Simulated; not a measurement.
# SrFe2P2: settings compared

Input:

```yaml
crystal:
  lattice:
    - [-2.756055, 2.726016, 0.0]
    - [0.0, 2.726016, 6.075298]
    - [2.756055, 2.726016, 0.0]
  atoms:
    - { symbol: Sr, position: [0.0, 0.0, 0.0] }
    - { symbol: Fe, position: [0.75, 0.5, 0.25] }
    - { symbol: Fe, position: [0.25, 0.5, 0.75] }
    - { symbol: P, position: [0.6388, 0.7224, 0.6388] }
    - { symbol: P, position: [0.3612, 0.2776, 0.3612] }
  symmetry: { tolerance: 0.0003 }
kpoints:
  mp_grid: { grid: [5, 5, 5], shift: [0, 0, 0] }
magnetization:
  spin_polarized: false
scf:
  occupations: { method: fermi_dirac, width: 0.1261 }
hamiltonian:
  pseudopotentials: { kind: paw }
  xc: pbe
basis:
  ecutwfc: 420
output:
  forces: true
  stress: true
  eigenvalues: true
  write_density: true
  write_potential: true
  elf: true
  volumetric_format: npy
```

The command:

```bash
dft run input.yaml --threads 1 --pin off --max-ram 2560MiB --backend cpu --events-out ev --progress --plain --runs-dir out
```

Origin of the cell: a known structure type with other elements, at an estimated volume, so it need not be a known compound.

Output of this run (shortened):

```
Pseudopotentials: kind: paw
Pseudopotential: Sr, paw, valence charge 10, recommended cutoff 420 eV (normal), Sr.paw
Pseudopotential: Fe, paw, valence charge 16, recommended cutoff 420 eV (normal), Fe.paw
Pseudopotential: P, paw, valence charge 5, recommended cutoff 420 eV (normal), P.paw
Functional definition: PBE
  exchange = pbe_x(kappa = kappa, mu = beta*pi^2/3)
  correlation = pbe_c(beta = beta)
Crystal: 5 atoms, lattice volume = 91.288 Å³
Basis set: ecut = 420 eV, 1805 PW (Γ), exchange–correlation on 54×90×54 points (8 copies of the dense FFT grid, shifted against one another)
Bands: 32, of which v1, the nominal top of the filled ones, is band 26 counted from 1 (25 counted from 0)
Symmetry: 8 space group operations
Space group: Fmmm (ITA 69), of the structure as read, at distance tolerance 1.4e-3 Å
[… 7 lines left out …]
Initial density: superposition of atomic densities (neutral atoms: chi_scale 0, normalization atom), corrected by the library's trained network
Functional: x = pbe(κ = 0.804, μ = 0.219515), c = pbe(β = 0.066725)
SCF iter   1: F=—  HF=-14019.955322 eV  Δρ=2.06e-3  dr2=3.94e-3
SCF iter   2: F=—  HF=-14019.958583 eV  Δρ=2.51e-3  dr2=8.45e-3
SCF iter   3: F=—  HF=-14019.958244 eV  Δρ=1.24e-3  dr2=2.56e-3
SCF iter   4: F=—  HF=-14019.958113 eV  Δρ=1.53e-4  dr2=2.10e-5
SCF iter   5: F=—  HF=-14019.958119 eV  Δρ=1.02e-4  dr2=8.36e-6
SCF iter   6: F=—  HF=-14019.958120 eV  Δρ=7.05e-5  dr2=5.61e-6
SCF iter   7: F=—  HF=-14019.958120 eV  Δρ=1.90e-5  dr2=5.91e-7
SCF iter   8: F=—  HF=-14019.958120 eV  Δρ=1.01e-5  dr2=2.06e-7
SCF iter   9: F=—  HF=-14019.958120 eV  Δρ=9.27e-6  dr2=1.53e-7
SCF iter  10: F=-14019.958120 eV  HF=-14019.958120 eV  Δρ=1.35e-6  dr2=1.60e-9
SCF 1 converged in 10 iterations: F = -14019.958120 eV  dr2 = 1.60e-9
SCF converged after 10 iterations
Free energy (F): -14019.958120 eV
Harris-Foulkes:  -14019.958120 eV  (|F-HF|=7.15e-10)
Internal energy: -14019.690248 eV  (E = F + TS)
E sigma→0 (E₀):  -14019.824184 eV
Entropy (-TS):   -0.267872 eV (-53.574 meV/atom)
Fermi energy:    10.943311 eV
--- Per-component energies (eV) ---
  E_band       = -680.726197
  E_kinetic    = 1087.823535
  E_local      = -7790.908076  (includes V_loc(G=0)·N_el)
  E_nonlocal   = 702.611292
  E_hartree    = 3278.982648
  E_xc         = -531.799451
  E_vxc        = -586.896778  (∫ρ·V_xc dr)
  E_paw        = -6564.009379  (= ΣΔE_a)
  E_vpaw       = -651.326250  (= ΣTr[D̂ρ^β])
  E_aug_tail   = 0.001784  (compensation charges beyond the density's cutoff)
  E_ewald      = -4202.392601
  E_smearing   = -0.267872  (= −TS)
  Σ components = -14019.958120   (vs F -14019.958120, Δ=0.00e0)
--- Forces (eV/Å), atoms counted from 1 ---
  atom   1  Sr    -0.000000     0.000000     0.000000
  atom   2  Fe    -0.000000     0.000000     0.000000
  atom   3  Fe     0.000000     0.000000    -0.000000
  atom   4  P     -0.000000     0.000000    -2.613570
  atom   5  P      0.000000     0.000000     2.613570
  max |Σ_I F_I| component: 0.0 eV/Å
--- Stress (GPa, compression-positive) ---
      -12.606822      -0.000000      -0.000000
       -0.000000     -11.231916      -0.000000
       -0.000000      -0.000000     -13.277644
  P = ⅓ Tr σ = -12.3721 GPa (-123.721 kbar)
```

The same input was run again with these changes:

1. `basis.ecutwfc` 420 → "200 eV"; `basis.xc_grid` default → 4
2. `kpoints.mp_grid.grid` [5, 5, 5] → [2, 2, 2]; `scf.mixing.preconditioner` default → none
3. `scf.occupations.method` fermi_dirac → cold; `scf.occupations.width` 0.1261 → 0.05; `scf.algorithm` default → density_mixing; `hamiltonian.hubbard` default → { sites: [{ species: Fe, l: d, u_eff: 6.0 }], double_counting: fll }

```csv
run,end,SCF iterations,P (GPa),max force component (eV/Å),moment (μB),ΔE(σ→0) (meV/atom)
base,converged,10,-12.37,2.614,–,0
1,converged,10,-6.00,1.990,–,6689.61
2,converged,8,-14.14,3.083,–,-45.25
3,converged,17,-11.80,2.617,–,–
```

Energies are compared only where functional, datasets, charge and starting cell are the same.

Not properties of the system: run 1 (too coarse or loose: `basis.ecutwfc` = "200 eV"), run 2 (too coarse or loose: `kpoints.mp_grid.grid` = [2, 2, 2]).

Caveats of the base run: no spin polarisation, so a magnetic state may lie lower; the k mesh is coarse if the cell is a metal.

Run 1: the cutoff lies below the datasets' advice.

The base run ran for 3.9 s on 1 thread of Intel(R) Xeon(R) 6975P-C (Granite Rapids), with other jobs on the host, peak memory 0.46 GiB, from the program's own first density.
